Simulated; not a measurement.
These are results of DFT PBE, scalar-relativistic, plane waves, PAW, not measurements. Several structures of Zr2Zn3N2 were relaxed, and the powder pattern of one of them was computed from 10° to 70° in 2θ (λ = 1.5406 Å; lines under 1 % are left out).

Cu Kα1 powder pattern (kinematic, no thermal factors).
```
2θ (°)  relative intensity
 31.28                   7
 32.20                   9
 33.17                  30
 35.92                 100
 39.39                  22
 40.15                  91
 45.51                  12
 47.70                   3
 51.75                  14
 57.42                  40
 58.73                  11
 66.36                  14
 66.85                   5
 67.38                   1
 67.94                   4
 69.61                  14
```

Question: Which structure gives it?
A. Space group I4/mmm (No. 139), tetragonal, a = 3.235 Å, c = 18.371 Å. Zr is surrounded by 5 N at 2.20–2.29 Å, 4 Zn at 3.07 Å, 8 Zr at 3.23–3.30 Å and 1 Zn at 3.40 Å; Zn on a site of symmetry 4mm is surrounded by 1 N at 2.22 Å, 5 Zn at 2.66–2.72 Å and 4 Zr at 3.07 Å; N has 5 Zr at 2.20–2.29 Å and 1 Zn at 2.22 Å; 1 more site not described.
B. Space group P4mm (No. 99), tetragonal, a = 4.417 Å, c = 6.113 Å. Zr has 4 N at 2.21 Å, 4 Zn at 3.00–3.10 Å and 4 Zr at 3.12 Å; around Zn on a site of symmetry 2mm lie 2 Zn at 2.46 Å and 2 Zr at 3.01–3.10 Å; around N on its first site lie 4 Zr at 2.21 Å; 2 more sites not described.
C. Space group P3m1 (No. 156), trigonal, a = 3.207 Å, c = 11.430 Å. Zr on its first site is surrounded by 6 N at 2.24–2.27 Å, 3 Zn at 3.15 Å and 9 Zr at 3.21 Å; around Zn on its first site lie 3 N at 2.25 Å, 3 Zn at 2.75 Å and 3 Zr at 3.15 Å; N on its first site is surrounded by 3 Zr at 2.24 Å, 3 Zn at 2.25 Å, 9 N at 3.18–3.21 Å and 1 Zn at 3.31 Å; 4 more sites not described.

Answer: C. Its strongest line, at 2θ = 35.92°, has d = λ/(2 sin θ) = 2.498 Å and is the (1 0 2) reflection of the conventional P3m1 cell with a = 3.207 Å, c = 11.430 Å. The others have their strongest lines at 37.0° (A); 41.3° (B).

The cells needn't be stable.
